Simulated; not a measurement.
Structure search for BaHf₃H₂

The calculation used an electronic-structure code, DFT PBE, scalar-relativistic, plane waves, PAW. All cells share a 420 eV cutoff and Γ-centred k meshes spaced at most about 0.3 Å⁻¹ (about 0.25 or finer for metals, 2π included). No spin polarisation.

Energies over the elements count from the elements' standard structures at the same level (H₂ as a molecule), with no fitted energy shifts.

Temperature and zero-point effects are left out. Larger cells and other orderings weren't all tried, so the list isn't exhaustive. The k mesh leaves some 4 meV/atom of noise in the energy of each metallic cell. These runs have no spin–orbit coupling, which can matter for Hf. With hydrogen, zero-point motion can shift formation energies by some tens of meV/atom.

Invented guesses were relaxed alike, and ends that match in structure were merged. ΔE counts from the first row. Coordination counts H atoms around Ba and Hf (those within 1.25 times the shortest such distance or 1.15 times the sum of covalent radii, 1.27 where that leaves under three; the shortest distance is added where it exceeds 1.18 times the sum of covalent radii; a slash parts the counts of unlike sites). The ends were matched against large subsets of the Crystallography Open Database and the Materials Project, so a missing match doesn't prove that a structure is unreported.

```
#            reached from  type and space group  atoms  Å³/atom                        coordination  ΔE (meV/atom)  gap on mesh (eV)  in databases
1             random cell      I4/mmm (No. 139)      6     17.9                        Ba 4, Hf 2/4              0              0.00      no match
2   Li3GdBi2 type (P-3m1)       P-3m1 (No. 164)      6     23.9             Ba 6, Hf 1/6 from 3.9 Å             39              0.00      no match
3   LaB2Ru3 type (P6/mmm)      P6/mmm (No. 191)      6     18.0               Ba 6 from 3.7 Å, Hf 4            124              0.00      no match
4  Li3Tl2Cd type (P4/mmm)      P4/mmm (No. 123)      6     18.9             Ba 2, Hf 4/8 from 3.9 Å            128              0.00      no match
5             random cell      P4/mmm (No. 123)      6     19.6  Ba 8 from 3.8 Å, Hf 4/8 from 3.8 Å            492              0.00      no match
6    TlAg3Te2 type (Cmmm)         Cmmm (No. 65)      6     25.5             Ba 4, Hf 4/4 from 3.7 Å            756              0.00      no match
```

The lowest: Space group I4/mmm (No. 139), tetragonal, a = 4.920 Å, c = 8.886 Å. Ba is surrounded by 4 H at 2.46 Å and 12 Hf at 3.31–3.48 Å; around Hf on a site of symmetry -4m2 lie 2 H at 2.22 Å, 4 Ba at 3.31 Å and 8 Hf at 3.31–3.48 Å; Hf on a site of symmetry 4/mmm has 4 H at 2.46 Å, 8 Hf at 3.31 Å and 4 Ba at 3.48 Å; H has 2 Hf at 2.22 Å, 2 Ba at 2.46 Å and 2 Hf at 2.46 Å. Its energy over the elements is +0.25 eV/atom. It can't be a ground state, since the elements alone are lower. An observed structure of this formula, if there is one, may be missing.

```
Ba Hf H
1.0
    -2.46004    2.46004    4.44299
     2.46004   -2.46004    4.44299
     2.46004    2.46004   -4.44299
Ba Hf H
1 3 2
Direct
  0.00000 0.00000 0.00000
  0.75000 0.25000 0.50000
  0.25000 0.75000 0.50000
  0.50000 0.50000 0.00000
  0.50000 0.00000 0.50000
  0.00000 0.50000 0.50000
```

The second: Space group P-3m1 (No. 164), trigonal, a = 4.764 Å, c = 7.294 Å. Around Ba lie 6 H at 2.88 Å, 2 Hf at 3.65 Å and 6 Hf at 3.96 Å; Hf on a site of symmetry -3m has 6 Hf at 2.87 Å and 2 Ba at 3.65 Å; Hf on a site of symmetry 3m is surrounded by 1 H at 2.01 Å, 3 Hf at 2.87 Å, 3 Hf at 3.18 Å and 3 Ba at 3.96 Å; around H lie 1 Hf at 2.01 Å and 3 Ba at 2.88 Å. Counting H atoms around Ba and Hf, the first has Ba 4, Hf 2/4 and the second has Ba 6, Hf 1/6 from 3.9 Å. Cells relaxed within their symmetry can be saddle points. Some structure types and database cells were kept out of the candidates from the start, so a known form may be missing.
